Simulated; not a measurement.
Theory: DFT PBE, scalar-relativistic, plane waves, PAW. Cutoff 420 eV, Γ-centred meshes of about 0.25 Å⁻¹ or finer for metals and 0.3 Å⁻¹ for insulators (2π included), Gaussian smearing. No spin polarisation.

Relaxed structures of Sc₄SiS₂, with energies over the first row. Coordination counts S or Si atoms around Sc (for each partner element, those within 1.25 times its shortest distance or 1.15 times the sum of covalent radii, where it is the nearest in units of that sum or under 1.3; a slash parts the counts of unlike sites).

```
#    form                       sites  V (Å³/atom)  coordination  ΔE (meV/atom)
1    Cmmm      Sc 4i, 4h; Si 2a; S 4f         20.3        Sc 4/5              0
2    P2/m  Sc 2n, 2m; Si 1g; S 1a, 1e         20.3        Sc 4/5              2
3  P4/mmm  Sc 1a, 1c, 2e; Si 1b; S 2f         20.4        Sc 4/6             34
4    R-3m      Sc 6c, 6c; Si 3a; S 6c         19.8        Sc 3/6             54
5   P-3m1      Sc 2d, 2d; Si 1a; S 2d         19.9        Sc 3/6             99
```

A further structure, relaxed alike:

```
CELL_PARAMETERS angstrom
-4.00301 4.00301 3.93495
4.00301 -4.00301 3.93495
4.00301 4.00301 -3.93495
ATOMIC_POSITIONS crystal
Sc 0.99832 0.38014 0.25875
Sc 0.26043 0.00168 0.38182
Sc 0.75168 0.51043 0.88182
Sc 0.61986 0.87861 0.61818
Sc 0.12139 0.73957 0.74125
Sc 0.48957 0.37139 0.24125
Sc 0.62861 0.86986 0.11818
Sc 0.13014 0.24832 0.75875
Si 0.75000 0.25000 0.50000
Si 0.00000 0.00000 0.00000
S 0.25601 0.62500 0.13101
S 0.37500 0.50601 0.63101
S 0.49399 0.12500 0.86899
S 0.87500 0.74399 0.36899
```

Question: Where does it fall in the ranking, and at what energy?

Answer: It falls between rows 2 and 3, 20 meV/atom above row 1, with space group I-42d (No. 122) and 18.0 Å³/atom. Counting S or Si atoms around Sc, this cell has Sc 6 and row 1 has Sc 4/5. Sc is surrounded by 2 S at 2.58–2.59 Å, 1 Si at 2.65 Å, 2 S at 2.87–3.00 Å, 1 Si at 2.87 Å and 3 Sc at 3.04–3.19 Å; Si is surrounded by 4 Sc at 2.65 Å and 4 Sc at 2.87 Å; around S lie 4 Sc at 2.58–2.59 Å and 4 Sc at 2.87–3.00 Å.

For metals, differences of a few meV/atom aren't resolved. A magnetic state wasn't ruled out in cells without spin, among them R-3m, P-3m1. Trial moments fell under 0.15 μB along the way in Cmmm, P2/m, P4/mmm and R-3m; another start might hold them. With atoms moved at random, row 1 came back. Row 2, row 3, row 4, row 5 and the further cell had no clear such test and can be saddle points.

Wall times, where recorded: PBE single point (5 runs, 7 atoms), 58 s to 2.7 min each on one thread; PBE cell relaxation (6 runs, 7 to 14 atoms), 2.7 to 21 min each on one thread; PBE phonon run, 24 min on 3 threads. They ran on AMD EPYC (Zen 3). Launch command of the longest: `dft run input.yaml --threads 3 --pin off --max-ram 7680MiB --backend cpu --events-out ev --progress --plain --runs-dir out`. Each time covers all that its run computed. The hosts were shared, so the times are rough. The program was a development build.
